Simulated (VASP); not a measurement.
# Na2Se in VASP: one cell, several levels of theory, part 2 of 2

VASP 6.6.1, plane waves, PAW. The steps go on from the part before.

## (3) r2SCAN

INCAR

```
ENCUT = 520.000000
SIGMA = 0.010000
EDIFF = 1.00e-07
ALGO = Normal
METAGGA = R2SCAN
PREC = Accurate
IBRION = -1
ISIF = 2
ISMEAR = 0
NBANDS = 17
NELM = 120
NSW = 0
LASPH = .TRUE.
LCHARG = .FALSE.
LWAVE = .FALSE.
LREAL = .FALSE.
```

KPOINTS

```
KPOINTS created by Atomic Simulation Environment
0
Gamma
6 6 6
0 0 0
```

KPOINTS_OPT

```
special points
6
Reciprocal
0.0000000000 0.0000000000 0.0000000000 1
0.5000000000 0.0000000000 0.5000000000 1
0.6250000000 0.2500000000 0.6250000000 1
0.3750000000 0.3750000000 0.7500000000 1
0.5000000000 0.5000000000 0.5000000000 1
0.5000000000 0.2500000000 0.7500000000 1
```

POSCAR

```
Se Na
 1.0000000000000000
     0.0000000000000000    3.1936547969000002    3.1936547969000002
     3.1936547969000002    0.0000000000000000    3.1936547969000002
     3.1936547969000002    3.1936547969000002    0.0000000000000000
 Se  Na
   1   2
Cartesian
  0.0000000000000000  0.0000000000000000  0.0000000000000000
  1.5968273984499999  1.5968273984499999  1.5968273984499999
  4.7904821953499992  4.7904821953499992  4.7904821953499992
```

Started as:

```bash
> mpirun -np 1 vasp_std
```

Standard output, without the iteration lines:

```text
POSCAR found type information on POSCAR SeNa
 POSCAR found :  2 types and       3 ions
 -----------------------------------------------------------------------------
|                                                                             |
|                                                                             |
|     You enforced a specific xc type in the INCAR file but a different       |
|     I HOPE YOU KNOW WHAT YOU ARE DOING!                                     |
|                                                                             |
 -----------------------------------------------------------------------------

 LDA part: xc-table for (None), standard interpolation
 POSCAR, INCAR and KPOINTS ok, starting setup
 FFT: planning ... GRIDC
 FFT: planning ... GRID_SOFT
 FFT: planning ... GRID
 WAVECAR not read
 entering main loop
 Start KPOINTS_OPT (optional k-point list driver)
k-point batch [1-6\6]
```

OSZICAR, shortened:

```text
N       E                     dE             d eps       ncg     rms          rms(c)
DAV:   1     0.136869722717E+03    0.13687E+03   -0.11069E+04   544   0.132E+03
DAV:   2    -0.166574800911E+02   -0.15353E+03   -0.14894E+03   584   0.332E+02
DAV:   3    -0.271023000024E+02   -0.10445E+02   -0.10373E+02   653   0.881E+01
DAV:   4    -0.272778781998E+02   -0.17558E+00   -0.17542E+00   671   0.123E+01
DAV:   5    -0.272803909632E+02   -0.25128E-02   -0.25127E-02   711   0.156E+00    0.337E+00
DAV:   6    -0.250450506984E+02    0.22353E+01   -0.11237E+00   595   0.973E+00    0.232E+00
DAV:   7    -0.250045929847E+02    0.40458E-01   -0.56351E-01   602   0.431E+00    0.111E+00
DAV:   8    -0.250166890570E+02   -0.12096E-01   -0.14016E-02   592   0.967E-01    0.409E-01
DAV:   9    -0.250196881335E+02   -0.29991E-02   -0.42737E-03   572   0.627E-01    0.220E-01
DAV:  10    -0.250197440106E+02   -0.55877E-04   -0.56501E-05   738   0.696E-02    0.266E-01
[... 9 lines left out ...]
   1 F= -.25019700E+02 E0= -.25019700E+02  d E =-.110293E-75
       N       E                     dE             ncg
DAV:   1    -0.370714823376E+03   -0.40320E+04      204
DAV:   2    -0.127516042726E+04   -0.90445E+03      212
DAV:   3    -0.133239365643E+04   -0.57233E+02      267
DAV:   4    -0.133320503065E+04   -0.81137E+00      246
DAV:   5    -0.133321803115E+04   -0.13000E-01      267
DAV:   6    -0.133321844181E+04   -0.41066E-03      247
DAV:   7    -0.133321845909E+04   -0.17279E-04      270
DAV:   8    -0.133321845990E+04   -0.81124E-06      255
DAV:   9    -0.133321845993E+04   -0.32433E-07      184
```

Parts of OUTCAR:

```text
k-points           NKPTS =     16   k-points in BZ     NKDIM =     16   number of bands    NBANDS=     17

   NELECT =      20.0000    total number of electrons

   dimension x,y,z NGX =    36 NGY =   36 NGZ =   36
   dimension x,y,z NGXF=    72 NGYF=   72 NGZF=   72

  energy-cutoff  :      520.00
  volume of cell :       65.15
      direct lattice vectors                 reciprocal lattice vectors
     0.000000000  3.193654797  3.193654797    -0.156560440  0.156560440  0.156560440
     3.193654797  0.000000000  3.193654797     0.156560440 -0.156560440  0.156560440
     3.193654797  3.193654797  0.000000000     0.156560440  0.156560440 -0.156560440

 k-points in reciprocal lattice and weights: KPOINTS created by Atomic Simulation Env
   0.00000000  0.00000000  0.00000000       0.005
   0.16666667  0.00000000  0.00000000       0.037
   0.33333333  0.00000000  0.00000000       0.037
   0.50000000  0.00000000  0.00000000       0.019
   0.16666667  0.16666667  0.00000000       0.028
   0.33333333  0.16666667  0.00000000       0.111
   0.50000000  0.16666667  0.00000000       0.111
  -0.33333333  0.16666667  0.00000000       0.111
[... 8 more k-points ...]

 E-fermi :   0.5709

 k-point     1 :       0.0000    0.0000    0.0000
  band No.  band energies     occupation
      1     -22.6012      2.00000
      2     -22.6008      2.00000
      3     -22.6008      2.00000
      4     -22.5369      2.00000
      5     -22.5365      2.00000
      6     -22.5365      2.00000
      7     -10.7838      2.00000
      8       0.4423      2.00000
      9       0.4423      2.00000
     10       0.4423      2.00000
     11       3.7296      0.00000
     12       8.8253      0.00000
     13       8.8253      0.00000
     14       8.8259      0.00000
     15      10.2097      0.00000
     16      10.2097      0.00000
     17      12.4219      0.00000

 k-point     2 :       0.1667    0.0000    0.0000
  band No.  band energies     occupation
      1     -22.5988      2.00000
      2     -22.5973      2.00000
      3     -22.5969      2.00000
      4     -22.5440      2.00000
      5     -22.5415      2.00000
      6     -22.5411      2.00000
      7     -10.7016      2.00000
      8      -0.2725      2.00000
      9       0.4004      2.00000
     10       0.4005      2.00000
     11       4.6059      0.00000
     12       8.6015      0.00000
     13       8.8758      0.00000
     14       8.8762      0.00000
     15       9.7997      0.00000
     16       9.8000      0.00000
     17      11.7496      0.00000

 k-point     3 :       0.3333    0.0000    0.0000
  band No.  band energies     occupation
      1     -22.5925      2.00000
      2     -22.5863      2.00000
      3     -22.5859      2.00000
      4     -22.5610      2.00000
      5     -22.5540      2.00000
      6     -22.5536      2.00000
      7     -10.5298      2.00000
      8      -1.2346      2.00000
      9       0.3207      2.00000
     10       0.3208      2.00000
     11       5.7260      0.00000
     12       8.2039      0.00000
     13       8.2219      0.00000
     14       8.2222      0.00000
     15      10.9607      0.00000
     16      10.9612      0.00000
     17      11.8196      0.00000

 k-point     4 :       0.5000    0.0000    0.0000
  band No.  band energies     occupation
      1     -22.5850      2.00000
      2     -22.5739      2.00000
      3     -22.5723      2.00000
      4     -22.5720      2.00000
      5     -22.5687      2.00000
      6     -22.5683      2.00000
      7     -10.4397      2.00000
      8      -1.6176      2.00000
      9       0.2828      2.00000
     10       0.2828      2.00000
     11       6.0771      0.00000
     12       7.9288      0.00000
     13       7.9291      0.00000
     14       7.9575      0.00000
     15      12.8117      0.00000
     16      12.8120      0.00000
     17      13.3285      0.00000

 k-point     5 :       0.1667    0.1667    0.0000
  band No.  band energies     occupation
      1     -22.6052      2.00000
      2     -22.6049      2.00000
      3     -22.5804      2.00000
      4     -22.5630      2.00000
      5     -22.5343      2.00000
      6     -22.5340      2.00000
      7     -10.6745      2.00000
      8      -0.2733      2.00000
      9       0.2781      2.00000
     10       0.2782      2.00000
     11       4.8339      0.00000
     12       8.2601      0.00000
     13       8.4862      0.00000
     14       9.3459      0.00000
     15       9.3463      0.00000
     16      10.6207      0.00000
     17      13.0405      0.00000

 k-point     6 :       0.3333    0.1667    0.0000
  band No.  band energies     occupation
      1     -22.6058      2.00000
      2     -22.6041      2.00000
      3     -22.5867      2.00000
      4     -22.5615      2.00000
      5     -22.5380      2.00000
      6     -22.5369      2.00000
      7     -10.5327      2.00000
      8      -0.9681      2.00000
      9       0.1268      2.00000
     10       0.1638      2.00000
     11       5.6099      0.00000
     12       7.7288      0.00000
     13       8.2110      0.00000
     14       9.1594      0.00000
     15      10.2329      0.00000
     16      11.5713      0.00000
     17      12.6230      0.00000

 k-point     7 :       0.5000    0.1667    0.0000
  band No.  band energies     occupation
      1     -22.6082      2.00000
      2     -22.5961      2.00000
      3     -22.5935      2.00000
      4     -22.5519      2.00000
      5     -22.5482      2.00000
      6     -22.5441      2.00000
      7     -10.4137      2.00000
      8      -1.4210      2.00000
      9      -0.1003      2.00000
     10       0.1636      2.00000
     11       6.1548      0.00000
     12       7.1388      0.00000
     13       8.5477      0.00000
     14       8.9500      0.00000
     15      11.1499      0.00000
     16      12.8296      0.00000
     17      13.7979      0.00000

[... the tables of k-points 8 to 16 left out ...]

  Total        2.8131007      2.8131007      2.8131007     -0.0000000      0.0000000     -0.0000000
  in kB       69.1834091     69.1834091     69.1834091     -0.0000000      0.0000000     -0.0000000
  external PRESSURE =      69.1834091 kB  Pullay stress =       0.0000000 kB

 POSITION                                       TOTAL-FORCE (eV/Angst)
 -----------------------------------------------------------------------------------
      0.00000      0.00000      0.00000         0.000000      0.000000      0.000000
      1.59683      1.59683      1.59683         0.000000     -0.000000     -0.000000
      4.79048      4.79048      4.79048        -0.000000      0.000000      0.000000
 -----------------------------------------------------------------------------------
    total drift:                                0.000000      0.000000      0.000000

  FREE ENERGIE OF THE ION-ELECTRON SYSTEM (eV)
  ---------------------------------------------------
  free  energy   TOTEN  =       -25.0197000666 eV

  energy  without entropy=      -25.0197000666  energy(sigma->0) =      -25.01970007
```

Hardware: 1 MPI rank of Intel Xeon 6975P-C, shared host.

The levels at the points of KPOINTS_OPT are read from vasprun.xml.

Band energies at the special points (eV, zero at the top of v, the last band that the electrons fill by count):

```
point    v−1      v     c   c+1
    Γ   0.00   0.00  3.29  8.38
    X  -0.59  -0.59  3.89  6.59
    U  -1.19  -0.45  4.73  7.37
    K  -1.19  -0.45  4.73  7.37
    L  -0.16  -0.16  5.63  7.49
    W  -1.29  -0.76  5.09  7.96
```

r2SCAN gives a direct gap of 3.29 eV at Γ. The pressure is 6.92 GPa; the forces vanish within 0.01 eV/Å.

## (4) Summary

The summary covers parts 1 to 2.

| level | gap (eV) | pressure (GPa) | unnamed code: gap (eV) | unnamed code: pressure (GPa) |
| --- | --- | --- | --- | --- |
| PBE | 2.65 | 7.94 | 2.65 | 7.83 |
| r2SCAN | 3.29 | 6.92 | 3.26 | 6.97 |

In words: The gap spans 2.65 eV (PBE) to 3.29 eV (r2SCAN). At this one volume the pressure spans 6.9 GPa (r2SCAN) to 7.9 GPa (PBE): PBE wants the largest cell and r2SCAN the smallest. The two programs agree on the gap within 0.04 eV, far less than the spread between functionals. Each program uses its own PAW datasets and cutoff. VASP's cell holds 20 valence electrons and the unnamed code's 34.

Wall-clock times with 3 atoms in the input: PBE single point, 10 s; r2SCAN single point, 47 s. They ran on one MPI rank of Intel Xeon 6975P-C. This isn't a like-for-like benchmark. The machines were shared with other jobs, which can slow a run.
